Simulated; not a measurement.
A plane-wave DFT run (scalar-relativistic PAW potentials unless the input names others): input and command.

```yaml
crystal:
  lattice:
    - [6.7643580535, 0.0, 0.0]
    - [-3.3821790267, 5.8581059146, 0.0]
    - [0.0, 0.0, 7.5339192536]
  atoms:
    - { symbol: Zr, position: [0.4501764676, 0.0, 0.6666666667] }
    - { symbol: Zr, position: [0.0, 0.4501764676, 0.3333333333] }
    - { symbol: Zr, position: [0.5498235324, 0.5498235324, 0.0] }
    - { symbol: S, position: [0.3103751073, 0.3858219321, 0.2588243547] }
    - { symbol: S, position: [0.6141780679, 0.9245531753, 0.9254910213] }
    - { symbol: S, position: [0.0754468247, 0.6896248927, 0.592157688] }
    - { symbol: S, position: [0.3858219321, 0.3103751073, 0.7411756453] }
    - { symbol: S, position: [0.9245531753, 0.6141780679, 0.0745089787] }
    - { symbol: S, position: [0.6896248927, 0.0754468247, 0.407842312] }
basis:
  ecutwfc: "200 eV"
kpoints:
  mp_grid: { grid: [6, 6, 4] }
hamiltonian:
  xc: pbe
  hubbard: { sites: [{ species: Zr, l: d, u_eff: 8.0 }], double_counting: amf }
scf:
  occupations: { method: gaussian, width: 0.02 }
output:
  forces: true
  eigenvalues: true
  stress: true
```

```bash
dft run input.yaml --threads 1 --pin off --max-ram 2560MiB --backend cpu --events-out ev --progress --plain --runs-dir out
```

Abridged log:
```
Warning: basis.ecutwfc = 200 eV is below the records' recommended 420 eV, and the density's cutoff is lower with it unless basis.ecutrho_ratio is high enough to keep the records' density cutoff: compare with a run at a higher cutoff
Basis set: ecut = 200 eV, 1907 PW (Γ), exchange–correlation on 64×64×72 points (8 copies of the dense FFT grid, shifted against one another)
Bands: 45, of which v1, the nominal top of the filled ones, is band 36 counted from 1 (35 counted from 0)
Symmetry: 6 space group operations
k-points: 24 of 144 (time reversal used)
SCF iter   1: F=—  HF=-17971.103323 eV  |F-HF|=—  |Δ(HF+E_count)|=         —  Δρ=3.70e-2  dr2=6.12e0  ethr=3.10e-3  ⟨swp⟩=5.0  Hψ=4165  notcnv=0
SCF iter   2: F=—  HF=-17969.942828 eV  |F-HF|=—  |Δ(HF+E_count)|=    1.16e0  Δρ=1.95e-2  dr2=1.52e0  ethr=3.10e-3  ⟨swp⟩=2.0  Hψ=1865  notcnv=0  defer=55
SCF iter   3: F=—  HF=-17969.775465 eV  |F-HF|=—  |Δ(HF+E_count)|=   1.67e-1  Δρ=7.19e-3  dr2=2.31e-1  ethr=2.11e-3  ⟨swp⟩=2.0  Hψ=1762  notcnv=0  defer=55
SCF iter   4: F=—  HF=-17969.814340 eV  |F-HF|=—  |Δ(HF+E_count)|=   3.89e-2  Δρ=2.43e-3  dr2=2.24e-2  ethr=3.21e-4  ⟨swp⟩=2.6  Hψ=1639  notcnv=0  defer=55
SCF iter   5: F=—  HF=-17969.845360 eV  |F-HF|=—  |Δ(HF+E_count)|=   3.10e-2  Δρ=6.09e-4  dr2=1.24e-3  ethr=3.12e-5  ⟨swp⟩=3.0  Hψ=1852  notcnv=0  defer=59
SCF iter   6: F=—  HF=-17969.849229 eV  |F-HF|=—  |Δ(HF+E_count)|=   3.87e-3  Δρ=1.89e-4  dr2=1.95e-4  ethr=1.73e-6  ⟨swp⟩=2.3  Hψ=1860  notcnv=0  defer=59
SCF iter   7: F=—  HF=-17969.849378 eV  |F-HF|=—  |Δ(HF+E_count)|=   1.49e-4  Δρ=3.68e-5  dr2=6.00e-6  ethr=2.71e-7  ⟨swp⟩=2.1  Hψ=1521  notcnv=0  defer=58
SCF iter   8: F=—  HF=-17969.849392 eV  |F-HF|=—  |Δ(HF+E_count)|=   1.32e-5  Δρ=1.20e-5  dr2=6.55e-7  ethr=8.33e-9  ⟨swp⟩=2.0  Hψ=1630  notcnv=0  defer=58
SCF iter   9: F=-17969.849393 eV  HF=-17969.849392 eV  |F-HF|=4.48e-8  |Δ(HF+E_count)|=   8.11e-7  Δρ=3.51e-6  dr2=5.06e-8  ethr=1.39e-10  ⟨swp⟩=11.0  Hψ=4605  notcnv=0
SCF 1 converged in 9 iterations: F = -17969.849393 eV  dr2 = 5.06e-8
SCF converged after 9 iterations
Free energy (F): -17969.849393 eV
Harris-Foulkes:  -17969.849392 eV  (|F-HF|=4.48e-8)
Internal energy: -17969.849393 eV  (E = F + TS)
E sigma→0 (E₀):  -17969.849393 eV
Fermi energy:    3.637992 eV
DFT+U double counting: amf (around mean field; hamiltonian.hubbard.double_counting)
--- Forces (eV/Å), atoms counted from 1 ---
  atom   1  Zr     0.15191625     0.00000000     0.00000000
  atom   2  Zr    -0.07595813     0.13156333     0.00000000
  atom   3  Zr    -0.07595813    -0.13156333     0.00000000
  atom   4  S      0.08525256    -0.01081075    -0.00088289
  atom   5  S     -0.03326390     0.07923626    -0.00088289
  atom   6  S     -0.05198866    -0.06842551    -0.00088289
  atom   7  S     -0.05198866     0.06842551     0.00088289
  atom   8  S      0.08525256     0.01081075     0.00088289
  atom   9  S     -0.03326390    -0.07923626     0.00088289
--- Stress (GPa, compression-positive) ---
        0.011061       0.000000       0.000000
        0.000000       0.011061       0.000000
        0.000000       0.000000       0.051895
  P = ⅓ Tr σ = 0.0247 GPa (0.247 kbar)
Occupation matrices written to <dir>
```

Apart from outputs, empty bands and the relaxation, which only the reference makes, the input differs from a reference run on usual settings in basis.ecutwfc: 420 → "200 eV"; hamiltonian.hubbard: not typed → {"sites": [{"species": "Zr", "l": "d", "u_eff": 8.0}], "double_counting": "amf"}. The reference, at the same geometry, ended its own course with pressure 0.00 GPa, largest force 0.003 eV/Å, gap on the mesh 2.08 eV. This run converged in 9 SCF iterations with an energy at zero smearing 594 meV/atom above the reference's (the Hamiltonian itself differs), pressure 0.02 GPa, largest force 0.152 eV/Å, gap on the mesh 2.20 eV. Its cutoff is looser than usual. The Hamiltonian differs as well, so the change in the result can't be put down to that alone.

It took 7.2 s on 1 thread of Intel(R) Xeon(R) 6975P-C (Granite Rapids), on a shared host, peak memory 0.44 GiB.